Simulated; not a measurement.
## Two states of AsRu

```xyz
4
Lattice="5.4036 2.7018 2.7018 2.7018 5.4036 2.7018 2.7018 2.7018 5.4036" Properties=species:S:1:pos:R:3 pbc="T T T"
Ru    0.0000    0.0000    0.0000
Ru    5.4036    5.4036    5.4036
As    2.7018    2.7018    2.7018
As    8.1055    8.1055    8.1055
```

The numbers come from plane-wave PAW DFT: PBE, with U_eff = 2.29 eV on Ru d (all-electron-ortho-atomic projectors), 420 eV, 6×6×6 Γ-centred k points, fermi-dirac occupations (width 0.0115 eV). Nothing was relaxed.

State A: Ru1 up, Ru2 down (collinear spin). State B: Ru1 up, Ru2 up (collinear spin).

Problem. Which state is lower, and how do they differ?

Solution. State B is lower by 7.8 meV an atom at zero smearing. So small a gap isn't resolved on this mesh where a state is a metal.

```json
{"state": "A", "free energy (meV/atom)": "7.7", "largest moment in a small sphere (μB)": "1.03", "net moment (μB/cell)": "0.00", "gap on mesh (eV)": "metal", "pressure (GPa)": "-14.3", "largest force (eV/Å)": "0.00"}
{"state": "B", "free energy (meV/atom)": "0.0", "largest moment in a small sphere (μB)": "1.09", "net moment (μB/cell)": "2.24", "gap on mesh (eV)": "metal", "pressure (GPa)": "-14.4", "largest force (eV/Å)": "0.00"}
```

Origin: a known structure type with other elements, at an estimated volume, so it need not be a known compound. Caveats: the k mesh is coarse if the cell is a metal; atoms or cell far from equilibrium.

Cost: of two timed runs behind this (inputs of 4 atoms), the shorter needed 37 s of wall time and the longer 2.1 min, on one thread (processor not recorded). The program was a development build.
